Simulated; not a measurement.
ThPb3, a known structure type with other elements, at an estimated volume

```yaml
crystal:
  lattice:
    - [4.93230, -0.06160, -0.06648]
    - [-0.06160, 4.80053, -0.03784]
    - [-0.06648, -0.03784, 4.82262]
  atoms:
    - { symbol: Pb, position: [0.97771, 0.49319, 0.47172] }
    - { symbol: Pb, position: [0.43535, 0.98144, 0.50572] }
    - { symbol: Pb, position: [0.45928, 0.49383, 0.03069] }
    - { symbol: Th, position: [0.05592, 0.03597, 0.00629] }
```

Single point with r2SCAN, no spin polarisation. Cutoff 500 eV, PAW datasets, 4×4×4 (shifted by 0.5, 0, 0.5 steps) k mesh, fermi-dirac filling (width 0.1 eV).

**Stress.** The pressure is 7.8 GPa (compression positive), so with the atoms held at these fractions the cell would first expand; the forces are large, so a full relaxation may end otherwise. The principal stresses 4.3, 8.2, 11.1 GPa differ, so its shape would change too.
**Contacts.** Pb–Th at 2.93 Å: least valence density 0.38 e/Å³ and ELF 0.35 there. Pb–Pb at 3.21 Å: least valence density 0.20 e/Å³ and ELF 0.29 there. These are pseudo-fields; inside the PAW spheres they differ from the all-electron ones.
**Formation energy.** -0.01 eV an atom against the elements' usual phases (free molecules for gases, crystals otherwise, with no correction for O₂ or N₂), too near zero to call. Relaxing would lower it.
**Electronic structure.** It is a metal, with about 4.1 states/eV a cell as the mean within 0.25 eV of the Fermi level, mostly Pb p (46 %), Th d (23 %) and Th f (21 %).

Origin: a known structure type with other elements, at an estimated volume, so it need not be a known compound. Caveats: many states at the Fermi level without spin polarisation, so a magnetic state may lie lower; the k mesh is coarse if the cell is a metal; atoms or cell far from equilibrium.

The run behind this (4 atoms in its input) took 54 s of wall time on one thread (processor not recorded). The program was a development build.
